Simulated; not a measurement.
## 23Na nuclear quadrupole resonance in NaH2N

Cell: a COD entry, ions relaxed with PBE at fixed cell.

```cif
data_NaH2N
_symmetry_space_group_name_H-M 'Fddd:1'
_symmetry_Int_Tables_number 70
_cell_length_a 8.0610
_cell_length_b 8.9490
_cell_length_c 10.4560
_cell_angle_alpha 90.000
_cell_angle_beta 90.000
_cell_angle_gamma 90.000
loop_
_atom_site_label
_atom_site_type_symbol
_atom_site_symmetry_multiplicity
_atom_site_Wyckoff_symbol
_atom_site_fract_x
_atom_site_fract_y
_atom_site_fract_z
Na Na 16 g 0.5000 0.5000 0.8562
H H 32 h 0.3190 0.4596 0.5679
N N 16 e 0.2379 0.5000 0.5000
```

One atom of each set is listed; the run and its k-mesh use a cell of 16 atoms with edges of 6.88, 6.60, 6.02 Å.

The numbers come from a DFT calculation (r2SCAN, plane waves and PAW, scalar-relativistic, 500 eV cutoff, Γ-centred 6×6×6 k-points, Fermi–Dirac smearing 0.02 eV).

23Na: I = 3/2, Q = 104.0 mb (year-2017 value). Static lattice, zero field.

Problem. At which frequencies do the 23Na NQR lines lie?

Solution. For I = 3/2 there is one line, ν = (|C_Q|/2)(1 + η²/3)^½.

| site | atoms | V_zz (10²¹ V/m²) | C_Q (MHz) | η | line frequencies (MHz) |
| --- | --- | --- | --- | --- | --- |
| Na | 4 | -1.02 | -2.56 | 0.51 | 1.33 |

The largest force is 0.3 eV/Å, so the atoms aren't at the calculated equilibrium and relaxing them would move these values. The entry's hydrogen positions were far off; the other atoms hardly move on relaxation.

Hardware: 1 thread of Arm Neoverse V2 (aarch64; 8 cores open to the job, memory cap 2.5 GiB, no GPU), a shared host with a load of 0.4 a core. Wall time 51 s, CPU time 51 s, peak memory 1.1 GiB.
